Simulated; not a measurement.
# AlInAs2: a single-point run

The task is a single-point run on AlInAs2. The structure is shown as the input types it. The cell is built on a prototype (ordering on zincblende) and needn't be the phase found in nature.

Method: density functional or hybrid calculation with the settings of its input, plane waves (as first typed).

3 further runs of the same task are left out: 3 that didn't finish.

### Step 1. The structure to begin with

The structure is tetragonal, space group P-4m2 (No. 115). The conventional cell has a = 4.161 Å, b = 4.161 Å, c = 5.889 Å, α = 90.00°, β = 90.00°, γ = 90.00°. Al (site symmetry -4m2) has 4 As at 2.48 Å as nearest neighbours. As (site symmetry 2mm) is surrounded by 2 Al at 2.48 Å and 2 In at 2.62 Å. Around In (site symmetry -4m2) lie 4 As at 2.62 Å.

Coordinates:

```
CELL_PARAMETERS angstrom
4.16079 0.00000 0.00000
0.00000 4.16079 0.00000
0.00000 0.00000 5.88934
ATOMIC_POSITIONS crystal
Al 0.00000 0.00000 0.00000
As 0.00000 0.50000 0.22853
In 0.50000 0.50000 0.50000
As 0.50000 0.00000 0.77147
```

### Step 2. Running it

File input.yaml:

```yaml
crystal:
  lattice:
    - [4.1607941837, 0.0, 0.0]
    - [0.0, 4.1607941837, 0.0]
    - [0.0, 0.0, 5.8893366355]
  atoms:
    - { symbol: Al, position: [0.0, 0.0, 0.0] }
    - { symbol: As, position: [0.0, 0.5, 0.2285316919] }
    - { symbol: In, position: [0.5, 0.5, 0.5] }
    - { symbol: As, position: [0.5, 0.0, 0.7714683081] }
kpoints:
  mp_grid: { grid: [4, 4, 4] }
hamiltonian:
  xc: pbesol
scf:
  occupations: { method: fixed }
  n_extra_bands: 5
  mixing: { beta: 0.005 }
  max_iter: 81
output:
  forces: true
  stress: true
  eigenvalues: true
```

Run with:

```
dft run input.yaml --threads 4 --pin off --max-ram 3686MiB --backend cpu --events-out ev --progress --plain --runs-dir out
```

Q: Will this input give a usable result? If not, why, and what should change?

The run converged and reported no error. Convergence says nothing about whether the input makes sense.

In the input, scf.mixing.beta is 0.005. What could go wrong: mixing too weak. Here it converged all the same; such a setting changes the road, not the converged state.

Run again and compare: delete scf.mixing.beta (the default then holds).

Cost: of two timed runs behind this (inputs of 4 atoms), the shorter needed 0.96 s of wall time and the longer 1.9 s, on 4 threads (processor not recorded). Of these: PBEsol single point, 0.96 s. The program was a development build.
